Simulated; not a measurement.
# N started on a Ga site next to Ga started in the widest void in zincblende GaAs, 65 atoms, charge −1

All numbers come from an electronic-structure code (PAW, plane waves, no spin–orbit coupling) at the single k point (¼, ¼, ¼) without its symmetry partners. The atoms were relaxed with PBEsol in a fixed cell; other functionals are single points on those atoms unless said otherwise. The valence top and gap of the host come from its small cell on a dense mesh, with the band extrema sought between the mesh points, lined up by the mean potential, PBEsol gap 0.42 eV, r²SCAN gap 0.99 eV. The charge correction uses an assumed dielectric constant of 12.9.

Cell: a = 11.320 Å, b = 11.320 Å, c = 11.320 Å, α = 90.00°, β = 90.00°, γ = 90.00°.

Nearest atoms after relaxation, from the placed atom (for vacancies from the middle of the vacant sites): As at 1.78 Å, Ga at 1.82 Å, Ga at 2.66 Å, As at 2.88 Å, As at 3.15 Å, Ga at 3.18 Å, Ga at 3.34 Å, As at 3.40 Å.

Chemical potentials μ are those of reference phases of the elements at zero temperature by the same functional (the usual solids, diamond for C, grey Sn, and the molecules H2, N2, O2, F2, Cl2, Br2 and S8).

```csv
functional,E(defect) − E(host) − Σ nμ + q·E_VBM (eV),monopole (eV),alignment (eV),formation energy at E_F = VBM (eV),moment (μB),"wall time, shared host"
PBEsol,3.20,0.14,-0.03,3.31,0 (no spin),54 s on NVIDIA H100 (relaxation)
r²SCAN,3.71,0.14,-0.03,3.82,0 (no spin),11 s on NVIDIA H100
```

Q: How does the monopole term follow by hand for this cubic cell?

A: q²·α·e²/(4πε₀)/(2εL) with the Madelung constant α = 2.837 and e²/4πε₀ = 14.40 eV·Å: 1 × 2.837 × 14.40 / (2 × 12.9 × 11.320) = 0.14 eV.

r²SCAN one-electron levels near the gap (the ten most localised at most), from the host's valence top, not corrected for the charge's images:

| level (eV) | spin | filling | atoms sharing it | element of the atom with most weight |
| --- | --- | --- | --- | --- |
| -0.30 | both | 2.00 | 52.4 | spread |
| -0.04 | both | 2.00 | 15.7 | N |
| 0.40 | both | 2.00 | 3.8 | N |

All elements are taken at their own reference at once; growth conditions shift these energies, within the limits that competing phases set.

One k point and a cell of this size can leave errors of several tenths of an eV in such numbers.
